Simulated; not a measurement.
The calculation used DFT PBE, scalar-relativistic, plane waves, PAW. All cells share a 420 eV cutoff and Γ-centred k meshes spaced about 0.3 Å⁻¹ or finer (0.25 for metals, 2π included). No spin polarisation in the final relaxations.

All energies are static (0 K, no zero-point motion). All come from trial cells, and lower structures may exist.

Question: Order these relaxed structures of Ta2CN4 by energy, lowest first, with the energy over the lowest of them.
1.

```
CELL_PARAMETERS angstrom
-1.59946 2.09753 6.93241
1.59946 -2.09753 6.93241
1.59946 2.09753 -6.93241
ATOMIC_POSITIONS crystal
Ta 0.79960 0.29960 0.50000
Ta 0.20040 0.70040 0.50000
C 0.00000 0.00000 0.00000
N 0.69936 0.69936 0.00000
N 0.30064 0.30064 0.00000
N 0.91159 0.91159 0.00000
N 0.08841 0.08841 0.00000
```

2.

```
CELL_PARAMETERS angstrom
0.00000 4.04393 4.04393
4.04393 0.00000 4.04393
4.04393 4.04393 0.00000
ATOMIC_POSITIONS crystal
Ta 0.62500 0.12500 0.12500
Ta 0.12500 0.12500 0.62500
Ta 0.12500 0.62500 0.12500
Ta 0.12500 0.12500 0.12500
C 0.50000 0.50000 0.50000
C 0.75000 0.75000 0.75000
N 0.39101 0.39101 0.82696
N 0.39101 0.82696 0.39101
N 0.82696 0.39101 0.39101
N 0.39101 0.39101 0.39101
N 0.85899 0.85899 0.42304
N 0.85899 0.42304 0.85899
N 0.85899 0.85899 0.85899
N 0.42304 0.85899 0.85899
```

3.

```
CELL_PARAMETERS angstrom
3.52214 0.00000 0.00000
-1.76107 3.05026 0.00000
0.00000 0.00000 7.69710
ATOMIC_POSITIONS crystal
Ta 0.33333 0.66667 0.15014
Ta 0.66667 0.33333 0.84986
C 0.00000 0.00000 0.50000
N 0.00000 0.00000 0.33951
N 0.00000 0.00000 0.66049
N 0.66667 0.33333 0.12350
N 0.33333 0.66667 0.87650
```

Answer: 1 (0 meV/atom), 3 (140 meV/atom), 2 (305 meV/atom). Forms: 1 Immm; 3 P-3m1; 2 Fd-3m. Counting N atoms around C and Ta (those within 1.25 times the shortest such distance or 1.15 times the sum of covalent radii, 1.27 where that leaves under three; a plus sign parts nearer from farther groups): cell 1 has Ta 6, C 2; cell 3 has Ta 4+3, C 2; cell 2 has Ta 6, C 4.

Spin–orbit coupling, which can matter for Ta, is left out. Cells relaxed within their symmetry can be saddle points. Some candidate types were left out of the draw beforehand, so a known form may be missing.

Time and hardware: 6 of the runs behind this (PBE cell relaxation; inputs of 7 to 14 atoms) took 13 s to 5.9 min of wall time each (median 54 s), on one thread of Arm Neoverse V2. Launch command: `dft run input.yaml --threads 1 --pin off --max-ram 2560MiB --backend cpu --events-out ev --progress --plain --runs-dir out`. The hosts were shared, and the program was a development build.
